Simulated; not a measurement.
input.yaml

```yaml
crystal:
  lattice:
    - [0.0, 1.7343749128, 1.7343749128]
    - [1.7343749128, 0.0, 1.7343749128]
    - [1.7343749128, 1.7343749128, 0.0]
  atoms:
    - { symbol: Fe, position: [0.0, 0.0, 0.0] }
hamiltonian:
  xc: revpbe
  pseudopotentials:
    kind: paw
    paw:
      Fe: "pseudopotentials/Fe.paw"
basis:
  ecutwfc: 420
  fft_grid_basis: typed
kpoints:
  mp_grid: { grid: [25, 25, 25], shift: [0, 0, 0] }
magnetization:
  spin_polarized: false
scf:
  occupations: { method: fermi_dirac, width: 0.1 }
```

Output

```
Engine: dft, x86_64-unknown-linux-gnu
Pseudopotentials: kind: paw
Pseudopotential: Fe, paw, valence charge 16, recommended cutoff 420 eV (normal) 
Functional definition: revPBE
  parameter kappa = 1.245
  parameter beta = 0.06672455060314922
  exchange = pbe_x(kappa = kappa, mu = beta*pi^2/3)
  correlation = pbe_c(beta = beta)
Crystal: 1 atoms, lattice volume = 10.434 Å³
Basis set: ecut = 420 eV, 181 PW (Γ)
Bands: 12, of which v1, the nominal top of the filled ones, is band 8 counted from 1 (7 counted from 0)
Symmetry: 48 space group operations
Space group: Fm-3m (ITA 225), of the structure as read, at distance tolerance 2.2e-5 Å
k-points: 455 of 15625
Non-local potential: Fe, projectors of the file, l = 0: 3, l = 1: 2, l = 2: 3, l = 3: 1
PAW form: soft (Blöchl's): semilocal exchange-correlation on the pseudo side does not see the compensation charge
PAW frozen core: Fe, regenerated for the run's functional, and the local potential with it (the file was generated under x = pbe(κ = 0.804, μ = 0.2195149727645171), c = pbe(β = 0.06672455060314922))
PAW one-centre angular grid: Fe, 590 points (default); XC on 64 Gauss nodes
Initial density: superposition of atomic densities (neutral atoms: chi_scale 0, normalization atom), corrected by the library's trained network
Initial wavefunctions: pseudopotential atomic-orbital guess
Functional: x = revpbe(κ = 1.245, μ = 0.2195149727645171), c = pbe(β = 0.06672455060314922)
SCF iter   1: F=—  HF=-4483.711504 eV  |F-HF|=—  |Δ(HF+E_count)|=         —  Δρ=3.31e-3  dr2=2.08e-4  ethr=1.77e-3  ⟨swp⟩=4.8  Hψ=28199  notcnv=0
SCF iter   2: F=—  HF=-4483.711418 eV  |F-HF|=—  |Δ(HF+E_count)|=   8.58e-5  Δρ=1.59e-3  dr2=4.93e-5  ethr=1.30e-6  ⟨swp⟩=2.2  Hψ=11576  notcnv=0
SCF iter   3: F=—  HF=-4483.711404 eV  |F-HF|=—  |Δ(HF+E_count)|=   1.44e-5  Δρ=2.01e-4  dr2=1.73e-6  ethr=3.08e-7  ⟨swp⟩=2.2  Hψ=7718  notcnv=0
iter 4 did not close the SCF: its close was put off for the readings that it lacked (scf_convergence_deferred on its scf_iter line)
SCF iter   4: F=-4483.711404 eV  HF=-4483.711404 eV  |F-HF|=1.65e-9  |Δ(HF+E_count)|=   1.96e-7  Δρ=2.75e-5  dr2=3.57e-8  ethr=1.08e-8  ⟨swp⟩=2.6  Hψ=9424  notcnv=0
iter 5 did not close the SCF: its close was put off for the readings that it lacked (scf_convergence_deferred on its scf_iter line)
SCF iter   5: F=-4483.711404 eV  HF=-4483.711404 eV  |F-HF|=1.05e-10  |Δ(HF+E_count)|=   9.87e-9  Δρ=4.28e-6  dr2=6.09e-10  ethr=2.23e-10  ⟨swp⟩=1.6  Hψ=6807  notcnv=0
SCF iter   6: F=-4483.711404 eV  HF=-4483.711404 eV  |F-HF|=2.73e-12  |Δ(HF+E_count)|=  1.87e-10  Δρ=3.83e-7  dr2=2.77e-12  ethr=3.81e-12  ⟨swp⟩=1.0  Hψ=16204  notcnv=0
SCF 1 converged in 6 iterations: F = -4483.711404 eV  dr2 = 2.77e-12
SCF converged after 6 iterations
Free energy (F): -4483.711404 eV
Harris-Foulkes:  -4483.711404 eV  (|F-HF|=2.73e-12)
Internal energy: -4483.653532 eV  (E = F + TS)
E sigma→0 (E₀):  -4483.682468 eV
Entropy (-TS):   -0.057871 eV (-57.871 meV/atom)
Fermi energy:    20.541751 eV
--- Per-component energies (eV) ---
  E_band       = -183.903885
  E_kinetic    = 354.184522
  E_local      = -1953.927429  (includes V_loc(G=0)·N_el)
  E_nonlocal   = 213.126375
  E_hartree    = 825.494679
  E_xc         = -119.269864
  E_vxc        = -153.559468  (∫ρ·V_xc dr)
  E_paw        = -1367.016440  (= ΣΔE_a)
  E_vpaw       = -294.718146  (= ΣTr[D̂ρ^β])
  E_aug_tail   = 0.000875  (compensation charges beyond the density's cutoff)
  E_ewald      = -2436.211934
  E_core_change = -0.034316  (= ΣΔE_core)
  E_smearing   = -0.057871  (= −TS)
  E_closure    = 0.000000  (closes the sum)
  Σ components = -4483.711404   (vs F -4483.711404, Δ=0.00e0)
```

The run behind this took 1.6 s (wall time) on 2 threads (processor not recorded). The program was a development build.
